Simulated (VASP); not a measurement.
# AlAs (zincblende): a PBE with spin–orbit coupling single-point calculation in VASP

INCAR

```
ISMEAR = 0
IBRION = -1
SIGMA = 0.01
MAGMOM = 0.0 0.0 0.0 0.0 0.0 0.0
EDIFF = 1E-7
LSORBIT = .TRUE.
LWAVE = .FALSE.
PREC = Accurate
NELM = 120
NSW = 0
GGA = PE
ENCUT = 520
LREAL = .FALSE.
LCHARG = .FALSE.
GGA_COMPAT = .FALSE.
NBANDS = 19
ISIF = 2
LASPH = .TRUE.
```

KPOINTS

```
KPOINTS created by Atomic Simulation Environment
0
Gamma
8 8 8
0 0 0
```

KPOINTS_OPT

```
special points
6
Reciprocal
0.0000000000 0.0000000000 0.0000000000 1
0.5000000000 0.0000000000 0.5000000000 1
0.5000000000 0.2500000000 0.7500000000 1
0.3750000000 0.3750000000 0.7500000000 1
0.5000000000 0.5000000000 0.5000000000 1
0.6250000000 0.2500000000 0.6250000000 1
```

POSCAR

```
Al As
 1.0000000000000000
    -0.0000000000000000    2.8389246377092618    2.8389246377092618
     2.8389246377092618    0.0000000000000000    2.8389246377092618
     2.8389246377092618    2.8389246377092618    0.0000000000000000
 Al  As
   1   1
Cartesian
  0.0000000000000000  0.0000000000000000  0.0000000000000000
  1.4194623188546309  1.4194623188546309  1.4194623188546309
```

VASP ran with the recommended PBE PAW datasets (8 valence electrons in the cell).

OSZICAR

```
N       E                     dE             d eps       ncg     rms          rms(c)
DAV:   1     0.188823022784E+02    0.18882E+02   -0.27024E+03  1634   0.654E+02
DAV:   2    -0.797101574347E+01   -0.26853E+02   -0.24482E+02  2158   0.113E+02
DAV:   3    -0.959461949133E+01   -0.16236E+01   -0.16084E+01  2139   0.260E+01
DAV:   4    -0.961236958012E+01   -0.17750E-01   -0.17742E-01  1925   0.320E+00
DAV:   5    -0.961273553774E+01   -0.36596E-03   -0.36595E-03  2134   0.471E-01    0.320E+00
DAV:   6    -0.942260645497E+01    0.19013E+00   -0.16121E-01  1812   0.243E+00    0.185E+00
DAV:   7    -0.939004298522E+01    0.32563E-01   -0.11187E-01  1989   0.191E+00    0.649E-01
DAV:   8    -0.939074819836E+01   -0.70521E-03   -0.80118E-03  1785   0.598E-01    0.129E-01
DAV:   9    -0.939087229160E+01   -0.12409E-03   -0.32283E-04  2008   0.138E-01    0.857E-02
DAV:  10    -0.939095511925E+01   -0.82828E-04   -0.63789E-05  1928   0.504E-02    0.438E-02
DAV:  11    -0.939100250386E+01   -0.47385E-04   -0.88145E-05  1916   0.620E-02    0.117E-02
DAV:  12    -0.939100336424E+01   -0.86038E-06   -0.46245E-06  1882   0.123E-02    0.474E-03
DAV:  13    -0.939100337573E+01   -0.11493E-07   -0.87523E-07  1968   0.573E-03
   1 F= -.93910034E+01 E0= -.93910034E+01  d E =-.103656E-28  mag=    -0.0000    -0.0000     0.0000
       N       E                     dE             ncg
DAV:   1     0.327513681670E+03   -0.13159E+04      228
DAV:   2     0.177284235630E+03   -0.15023E+03      319
DAV:   3     0.168658238393E+03   -0.86260E+01      268
DAV:   4     0.168568970564E+03   -0.89268E-01      314
DAV:   5     0.168566960659E+03   -0.20099E-02      300
DAV:   6     0.168566916940E+03   -0.43719E-04      274
DAV:   7     0.168566914909E+03   -0.20315E-05      310
DAV:   8     0.168566914809E+03   -0.99573E-07      231
```

From OUTCAR

```
k-points           NKPTS =     43   k-points in BZ     NKDIM =     43   number of bands    NBANDS=     19

   NELECT =       8.0000    total number of electrons

   dimension x,y,z NGX =    30 NGY =   30 NGZ =   30
   dimension x,y,z NGXF=    60 NGYF=   60 NGZF=   60

  energy-cutoff  :      520.00
  volume of cell :       45.76
      direct lattice vectors                 reciprocal lattice vectors
     0.000000000  2.838924638  2.838924638    -0.176123027  0.176123027  0.176123027
     2.838924638  0.000000000  2.838924638     0.176123027 -0.176123027  0.176123027
     2.838924638  2.838924638  0.000000000     0.176123027  0.176123027 -0.176123027

 k-points in reciprocal lattice and weights: KPOINTS created by Atomic Simulation Env
   0.00000000  0.00000000  0.00000000       0.002
   0.12500000  0.00000000  0.00000000       0.008
  -0.12500000  0.00000000  0.00000000       0.008
   0.25000000  0.00000000  0.00000000       0.008
  -0.25000000  0.00000000  0.00000000       0.008
   0.37500000  0.00000000  0.00000000       0.008
  -0.37500000  0.00000000  0.00000000       0.008
   0.50000000  0.00000000  0.00000000       0.008
   ...

 E-fermi :   3.9845

 k-point     1 :       0.0000    0.0000    0.0000
  band No.  band energies     occupation
      1      -8.0004      1.00000
      2      -8.0004      1.00000
      3       3.6164      1.00000
      4       3.6164      1.00000
      5       3.9096      1.00000
      6       3.9096      1.00000
      7       3.9096      1.00000
      8       3.9096      1.00000
      9       5.8031      0.00000
     10       5.8031      0.00000
     11       8.0634      0.00000
     12       8.0634      0.00000
     13       8.0954      0.00000
     14       8.0954      0.00000
     15       8.0954      0.00000
     16       8.0954      0.00000
     17      12.6349      0.00000
     18      12.6350      0.00000
     19      12.8070      0.00000

 k-point     2 :       0.1250    0.0000    0.0000
  band No.  band energies     occupation
      1      -7.8492      1.00000
      2      -7.8492      1.00000
      3       2.3778      1.00000
      4       2.3778      1.00000
      5       3.5658      1.00000
      6       3.5658      1.00000
      7       3.7461      1.00000
      8       3.7463      1.00000
      9       6.5594      0.00000
     10       6.5594      0.00000
     11       8.3487      0.00000
     12       8.3487      0.00000
     13       8.3770      0.00000
     14       8.3804      0.00000
     15       8.4834      0.00000
     16       8.4834      0.00000
     17      12.2051      0.00000
     18      12.2086      0.00000
     19      12.2115      0.00000

 k-point     3 :      -0.1250    0.0000    0.0000
  band No.  band energies     occupation
      1      -7.8492      1.00000
      2      -7.8492      1.00000
      3       2.3778      1.00000
      4       2.3778      1.00000
      5       3.5658      1.00000
      6       3.5658      1.00000
      7       3.7461      1.00000
      8       3.7463      1.00000
      9       6.5594      0.00000
     10       6.5594      0.00000
     11       8.3487      0.00000
     12       8.3487      0.00000
     13       8.3770      0.00000
     14       8.3804      0.00000
     15       8.4834      0.00000
     16       8.4834      0.00000
     17      12.2070      0.00000
     18      12.2086      0.00000
     19      12.2134      0.00000

 k-point     4 :       0.2500    0.0000    0.0000
  band No.  band energies     occupation
      1      -7.4298      1.00000
      2      -7.4298      1.00000
      3       0.4406      1.00000
      4       0.4406      1.00000
      5       3.2489      1.00000
      6       3.2489      1.00000
      7       3.4253      1.00000
      8       3.4255      1.00000
      9       6.3931      0.00000
     10       6.3931      0.00000
     11       8.6919      0.00000
     12       8.6919      0.00000
     13       8.7194      0.00000
     14       8.7245      0.00000
     15      10.2158      0.00000
     16      10.2158      0.00000
     17      12.0993      0.00000
     18      12.1003      0.00000
     19      12.1040      0.00000

 k-point     5 :      -0.2500    0.0000    0.0000
  band No.  band energies     occupation
      1      -7.4298      1.00000
      2      -7.4298      1.00000
      3       0.4406      1.00000
      4       0.4406      1.00000
      5       3.2489      1.00000
      6       3.2489      1.00000
      7       3.4253      1.00000
      8       3.4255      1.00000
      9       6.3931      0.00000
     10       6.3931      0.00000
     11       8.6919      0.00000
     12       8.6919      0.00000
     13       8.7194      0.00000
     14       8.7245      0.00000
     15      10.2158      0.00000
     16      10.2158      0.00000
     17      12.0993      0.00000
     18      12.0999      0.00000
     19      12.1043      0.00000

 k-point     6 :       0.3750    0.0000    0.0000
  band No.  band energies     occupation
      1      -6.8884      1.00000
      2      -6.8884      1.00000
      3      -1.0924      1.00000
      4      -1.0924      1.00000
      5       2.9987      1.00000
      6       2.9987      1.00000
      7       3.1702      1.00000
      8       3.1704      1.00000
      9       6.0520      0.00000
     10       6.0520      0.00000
     11       8.5897      0.00000
     12       8.5897      0.00000
     13       8.6086      0.00000
     14       8.6111      0.00000
     15      11.4978      0.00000
     16      11.4978      0.00000
     17      13.3699      0.00000
     18      13.3905      0.00000
     19      13.4126      0.00000

 k-point     7 :      -0.3750    0.0000    0.0000
  band No.  band energies     occupation
      1      -6.8884      1.00000
      2      -6.8884      1.00000
      3      -1.0924      1.00000
      4      -1.0924      1.00000
      5       2.9987      1.00000
      6       2.9987      1.00000
      7       3.1702      1.00000
      8       3.1704      1.00000
      9       6.0520      0.00000
     10       6.0520      0.00000
     11       8.5897      0.00000
     12       8.5897      0.00000
     13       8.6086      0.00000
     14       8.6111      0.00000
     15      11.4978      0.00000
     16      11.4978      0.00000
     17      13.3711      0.00000
     18      13.3891      0.00000
     19      13.4147      0.00000

 k-point     8 :       0.5000    0.0000    0.0000
  band No.  band energies     occupation
      1      -6.5998      1.00000
      2      -6.5998      1.00000
      3      -1.7207      1.00000
      4      -1.7207      1.00000
      5       2.9076      1.00000
      6       2.9076      1.00000
      7       3.0778      1.00000
      8       3.0778      1.00000
      9       5.9230      0.00000
     10       5.9230      0.00000
     11       8.4779      0.00000
     12       8.4779      0.00000
     13       8.4943      0.00000
     14       8.4943      0.00000
     15      11.5459      0.00000
     16      11.5459      0.00000
     17      14.9233      0.00000
     18      14.9233      0.00000
     19      15.3251      0.00000

 k-point     9 :       0.1250    0.1250    0.0000
  band No.  band energies     occupation
      1      -7.7984      1.00000
      2      -7.7984      1.00000
      3       2.4166      1.00000
      4       2.4166      1.00000
      5       3.2447      1.00000
      6       3.2447      1.00000
      7       3.4021      1.00000
      8       3.4021      1.00000
      9       7.2206      0.00000
     10       7.2206      0.00000
     11       7.4479      0.00000
     12       7.4479      0.00000
     13       8.8742      0.00000
     14       8.8742      0.00000
     15       8.8995      0.00000
     16       8.8995      0.00000
     17      11.1855      0.00000
     18      11.1855      0.00000
     19      13.0795      0.00000

 k-point    10 :       0.2500    0.1250    0.0000
  band No.  band energies     occupation
      1      -7.4661      1.00000
      2      -7.4661      1.00000
      3       0.9286      1.00000
      4       0.9494      1.00000
      5       2.8566      1.00000
      6       2.8960      1.00000
      7       3.0316      1.00000
      8       3.0358      1.00000
      9       7.1319      0.00000
     10       7.1450      0.00000
     11       7.8981      0.00000
     12       7.9367      0.00000
     13       9.4270      0.00000
     14       9.4441      0.00000
     15       9.5001      0.00000
     16       9.5024      0.00000
     17      11.3235      0.00000
     18      11.3417      0.00000
     19      13.1276      0.00000

 ...

  Total        0.5931415      0.5931415      0.5931415      0.0000000      0.0000000     -0.0000000
  in kB       20.7671701     20.7671701     20.7671701      0.0000000      0.0000000     -0.0000000
  external PRESSURE =      20.7671701 kB  Pullay stress =       0.0000000 kB

 POSITION                                       TOTAL-FORCE (eV/Angst)
 -----------------------------------------------------------------------------------
      0.00000      0.00000      0.00000         0.000000     -0.000000      0.000000
      1.41946      1.41946      1.41946        -0.000000      0.000000     -0.000000
 -----------------------------------------------------------------------------------
    total drift:                               -0.000000     -0.000000     -0.000000

  FREE ENERGIE OF THE ION-ELECTRON SYSTEM (eV)
  ---------------------------------------------------
  free  energy   TOTEN  =        -9.3910033757 eV

  energy  without entropy=       -9.3910033757  energy(sigma->0) =       -9.39100338
```

```
gap between bands v and c : 1.35 eV
least direct gap          : 1.89 eV
```

Band v is the last that the valence electrons fill when counted band by band, and c is the next.
